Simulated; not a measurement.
Method: DFT PBE, scalar-relativistic, plane waves, PAW. All cells share a 420 eV cutoff and Γ-centred k meshes spaced about 0.3 Å⁻¹ or finer (0.25 for metals, 2π included). No spin polarisation in the final relaxations.

These are static total energies at zero pressure. All come from trial cells, and lower structures may exist.

Question: Order these relaxed structures of SiGe6 by energy, lowest first, with the energy over the lowest of them.
A.

Space group R-3:H (No. 148). a = 10.691 Å, b = 10.691 Å, c = 9.888 Å, α = 90.00°, β = 90.00°, γ = 120.00°
| atom | site | symmetry | x | y | z |
| --- | --- | --- | --- | --- | --- |
| Si | 6c | 3. | 0.0000 | 0.0000 | 0.1203 |
| Ge | 18f | 1 | 0.0487 | 0.2382 | 0.5435 |
| Ge | 18f | 1 | 0.0468 | 0.2340 | 0.7953 |

B.

Space group Cmmm (No. 65). a = 5.005 Å, b = 9.674 Å, c = 5.828 Å, α = 90.00°, β = 90.00°, γ = 90.00°
```json
{"atom": "Si", "site": "2c", "symmetry": "mmm", "x": "0.5000", "y": "0.0000", "z": "0.5000"}
{"atom": "Ge", "site": "8n", "symmetry": "m..", "x": "0.5000", "y": "0.2046", "z": "0.7768"}
{"atom": "Ge", "site": "4k", "symmetry": "mm2", "x": "0.0000", "y": "0.0000", "z": "0.7322"}
```

Answer: A (0 meV/atom), B (301 meV/atom). Forms: A Si and Ge ordered on diamond sites, R-3; B Cmmm. Counting Ge atoms around Si (those within 1.25 times the shortest such distance or 1.15 times the sum of covalent radii, 1.27 where that leaves under three; a plus sign parts nearer from farther groups): A has Si 3; B has Si 4+4.

With atoms moved at random, R-3 came back. Without a clear test, and held by symmetry: Cmmm. Some structure types and database cells were kept out of the candidates from the start, so a known form may be missing.

Run times: 4 of the runs behind this (PBE cell relaxation; inputs of 7 to 14 atoms) took 51 s to 7 min of wall time each, on one thread of Arm Neoverse V2. Launch command: `dft run input.yaml --threads 1 --pin off --max-ram 2560MiB --backend cpu --events-out ev --progress --plain --runs-dir out`. The hosts were shared, and the program was a development build.
